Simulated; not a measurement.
**Calculated with an electronic-structure code: LaH2, settings compared**

Launch command:

```bash
dft run input.yaml --threads 1 --pin off --max-ram 2560MiB --backend cpu --events-out ev --progress --plain --runs-dir out
```

The input file (plane waves):

```yaml
crystal:
  lattice:
    - [0.0, 3.719159, 3.719159]
    - [3.719159, 0.0, 3.719159]
    - [3.719159, 3.719159, 0.0]
  atoms:
    - { symbol: La, position: [0.0, 0.0, 0.0] }
    - { symbol: La, position: [0.25, 0.25, 0.25] }
    - { symbol: H, position: [0.625, 0.625, 0.625] }
    - { symbol: H, position: [0.125, 0.625, 0.625] }
    - { symbol: H, position: [0.625, 0.625, 0.125] }
    - { symbol: H, position: [0.625, 0.125, 0.625] }
  symmetry: { tolerance: 0.0003 }
kpoints:
  mp_grid: { grid: [4, 4, 4], shift: [0, 0, 0] }
magnetization:
  spin_polarized: false
scf:
  occupations: { method: fermi_dirac, width: 0.0608 }
hamiltonian:
  pseudopotentials: { kind: paw }
  xc: r2scan
basis:
  ecutwfc: 500
output:
  forces: true
  stress: true
  eigenvalues: true
```

Origin of the cell: a known structure type with other elements, at an estimated volume, so it need not be a known compound.

Output of this run (shortened):

```
SCF iter   1: F=—  HF=-12589.608573 eV  Δρ=1.09e-2  dr2=2.27e-1  dr2_τ=5.66e-3
SCF iter   2: F=—  HF=-12589.702235 eV  Δρ=4.55e-3  dr2=5.33e-2  dr2_τ=1.51e-3
SCF iter   3: F=—  HF=-12589.694057 eV  Δρ=1.66e-3  dr2=2.68e-3  dr2_τ=1.57e-4
SCF iter   4: F=—  HF=-12589.695483 eV  Δρ=6.66e-4  dr2=1.16e-3  dr2_τ=7.03e-6
SCF iter   5: F=—  HF=-12589.695557 eV  Δρ=1.59e-4  dr2=2.81e-5  dr2_τ=4.22e-7
SCF iter   6: F=—  HF=-12589.695586 eV  Δρ=3.75e-5  dr2=1.86e-6  dr2_τ=1.99e-8
SCF iter   7: F=-12589.695588 eV  HF=-12589.695588 eV  Δρ=7.71e-6  dr2=4.87e-8  dr2_τ=1.43e-9
SCF 1 converged in 7 iterations: F = -12589.695588 eV  dr2 = 4.87e-8
SCF converged after 7 iterations
Free energy (F): -12589.695588 eV
Harris-Foulkes:  -12589.695588 eV  (|F-HF|=1.89e-8)
Internal energy: -12589.574807 eV  (E = F + TS)
E sigma→0 (E₀):  -12589.635197 eV
Entropy (-TS):   -0.120780 eV (-20.130 meV/atom)
Fermi energy:    7.942159 eV
--- Per-component energies (eV) ---
  E_band       = -178.342194
  E_kinetic    = 426.705363
  E_local      = -895.246606  (includes V_loc(G=0)·N_el)
  E_nonlocal   = 197.357602
  E_hartree    = 283.423294
  E_xc         = -293.732429
  E_vxc        = -361.239297  (∫ρ·V_xc dr)
  E_paw        = -10879.836519  (= ΣΔE_a)
  E_vpaw       = -130.784567  (= ΣTr[D̂ρ^β])
  E_aug_tail   = -0.001347  (compensation charges beyond the density's cutoff)
  E_vtau       = 18.023825  (kinetic-family band-sum trace: ∫τ·v_τ [+ j·A + Jᵃ·Aᵃ] dr)
  E_ewald      = -1428.381190
  E_core_change = 0.137025  (= ΣΔE_core)
  E_smearing   = -0.120780  (= −TS)
  Σ components = -12589.695588   (vs F -12589.695588, Δ=0.00e0)
--- Forces (eV/Å), atoms counted from 1 ---
  atom   1  La    -0.000000    -0.000000     0.000000
  atom   2  La     0.000000     0.000000     0.000000
  atom   3  H      0.000000    -0.000000    -0.000000
  atom   4  H      0.000000     0.000000     0.000000
  atom   5  H      0.000000    -0.000000     0.000000
  atom   6  H      0.000000     0.000000    -0.000000
  max |Σ_I F_I| component: 5.55e-17 eV/Å
--- Stress (GPa, compression-positive) ---
       -9.041202       0.000000       0.000000
        0.000000      -9.041202       0.000000
       -0.000000       0.000000      -9.041202
  P = ⅓ Tr σ = -9.0412 GPa (-90.412 kbar)
```

The same input was run again with these changes:

1. `basis.ecutrho_ratio` default → 8
2. `scf.n_extra_bands` default → 32
3. `hamiltonian.hubbard` default → { sites: [{ species: La, l: f, u_eff: 5.0 }], double_counting: fll }; `scf.mixing.algorithm` default → anderson; `scf.mixing.beta` default → 0.2; `scf.mixing.ndim` default → 2
4. `scf.max_iter` default → 3

```csv
run,end,SCF iterations,P (GPa),max force component (eV/Å),gap on mesh (eV),moment (μB),ΔE(σ→0) (meV/atom)
base,converged,7,-9.04,0.000,none,–,0
1,converged,7,-9.04,0.000,none,–,0.00
2,converged,7,-9.04,0.000,none,–,0.00
3,converged,23,-7.26,0.000,none,–,–
4,SCF not converged,3,–,–,–,–,–
```

Energies are compared only where functional, datasets, charge and starting cell are the same.

Caveats of the base run: no spin-orbit coupling, though heavy elements are present; the k mesh is coarse if the cell is a metal.

The base run took 2.5 s on 1 thread of Intel(R) Xeon(R) 6975P-C (Granite Rapids), on a shared host, peak memory 0.66 GiB, from the program's own first density.
